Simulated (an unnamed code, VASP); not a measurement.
## One calculation of PtS, two programs

File INCAR:

```
SYSTEM = PtS
PREC = Accurate
ENCUT = 600
EDIFF = 1E-6
ISMEAR = -1
SIGMA = 0.03
LREAL = .False.
LASPH = .True.
NELM = 100
ALGO = Fast
ISIF = 3
LWAVE = .False.
LCHARG = .False.
GGA = PE
IBRION = 2
NSW = 100
EDIFFG = -0.005
```

Contents of KPOINTS:

```
regular mesh
0
Gamma
  12 12 12
  0 0 0
```

Contents of POSCAR:

```
PtS
1.0
    0.0000000000      2.7057155021      2.7057155021
    2.7057155021      0.0000000000      2.7057155021
    2.7057155021      2.7057155021      0.0000000000
Pt S
1 1
Direct
    0.0000000000      0.0000000000      0.0000000000
    0.2500000000      0.2500000000      0.2500000000
```

Input for the unnamed code:

```yaml
crystal:
  lattice:
    - [0.0, 2.7057155021, 2.7057155021]
    - [2.7057155021, 0.0, 2.7057155021]
    - [2.7057155021, 2.7057155021, 0.0]
  atoms:
    - { symbol: Pt, position: [0.0, 0.0, 0.0] }
    - { symbol: S, position: [0.25, 0.25, 0.25] }
kpoints:
  mp_grid: { grid: [12, 12, 12] }
scf:
  occupations: { method: fermi_dirac, width: 0.03 }
hamiltonian:
  xc: pbe
  pseudopotentials: { kind: paw }
output:
  forces: true
  stress: true
relax:
  f_tol: 0.005
  max_steps: 80
  cell: {}
```

Alike in both runs: task relaxation of cell and atoms; functional PBE; k mesh 12 × 12 × 12; occupations fermi-dirac, width 0.03 eV; no spin polarisation.

|  | VASP | unnamed code |
| --- | --- | --- |
| version | VASP 6.6.1 | unnamed code |
| potentials or method | VASP PAW PBE potentials, release 64 (Pt, S) | PAW with the unnamed code's default frozen-core files, scalar-relativistic |
| plane-wave cutoff (eV) | 600 | 420 |
| valence electrons in the cell | 16 | 24 |

```tsv
	VASP	unnamed code	unnamed code less VASP
relaxed volume (Å³/atom)	19.83	19.85	+0.015
relaxed cell length with the largest relative difference (Å)	3.828	3.829	+0.0010
```

The two sets of potentials don't hold the same shells in valence.

Spin-orbit coupling is left out, which matters for the levels of Pt.

Time and hardware:

- unnamed code: 12 s of wall time on 1 thread (processor not recorded), started by `dft run input.yaml --threads 1 --pin off --max-ram 2048MiB --backend cpu --events-out ev --progress --plain --runs-dir out`.

Each time is that of a single run on a shared host, so it is rough. The unnamed code's time covers its whole relaxation, of 3 steps. The unnamed code was a development build.
